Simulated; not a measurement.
Level of theory: DFT PBE, scalar-relativistic, plane waves, PAW. All cells share a 420 eV cutoff and Γ-centred k meshes spaced at most about 0.3 Å⁻¹ (about 0.25 or finer for metals, 2π included). No spin polarisation.

Temperature and zero-point effects are left out.

Two relaxed structures of Y2Si2F:

1.

```yaml
crystal:
  lattice:
    - [3.65172, 0.00000, 0.00000]
    - [0.00000, 3.65172, 0.00000]
    - [0.00000, 0.00000, 7.84851]
  atoms:
    - { symbol: Y, position: [0.50000, 0.50000, 0.22788] }
    - { symbol: Y, position: [0.50000, 0.50000, 0.77212] }
    - { symbol: Si, position: [0.00000, 0.50000, 0.50000] }
    - { symbol: Si, position: [0.50000, 0.00000, 0.50000] }
    - { symbol: F, position: [0.00000, 0.00000, 0.00000] }
```

2.

```yaml
crystal:
  lattice:
    - [3.71130, 0.00000, 0.00000]
    - [-1.85565, 3.21408, 0.00000]
    - [0.00000, 0.00000, 8.08262]
  atoms:
    - { symbol: Y, position: [0.33333, 0.66667, 0.19231] }
    - { symbol: Y, position: [0.66667, 0.33333, 0.80769] }
    - { symbol: Si, position: [0.33333, 0.66667, 0.56349] }
    - { symbol: Si, position: [0.66667, 0.33333, 0.43651] }
    - { symbol: F, position: [0.00000, 0.00000, 0.00000] }
```

Task: Which is lower in energy, and by how much?

Result: Cell 2 is lower, by 293 meV/atom. Cell 1 has space group P4/mmm (No. 123), 20.9 Å³/atom and no gap on its mesh; cell 2 has space group P-3m1 (No. 164), 19.3 Å³/atom and no gap. Counting Si or Y atoms around F (for each partner element, those within 1.25 times its shortest distance or 1.15 times the sum of covalent radii, where it is the nearest in units of that sum or under 1.3; the shortest distance is added where it exceeds 1.18 times the sum of covalent radii), cell 1 has F 8 from 3.1 Å and cell 2 has F 6. Cell 2 holds Si–Si nets (shortest 2.38 Å); in cell 1 the shortest Si–Si distance is 2.58 Å, near bonding range too. The denser one is the lower, and pressure would at first widen the difference. Both come from invented guesses. The lowest form computed isn't among them: it has space group P6/mmm (No. 191), 23.8 Å³/atom and lies 145 meV/atom below the best shown.

A magnetic state wasn't ruled out in cells without spin, among them P4/mmm, P-3m1. Cells relaxed within their symmetry can be saddle points. Some candidate types were left out of the draw beforehand, so a known form may be missing.
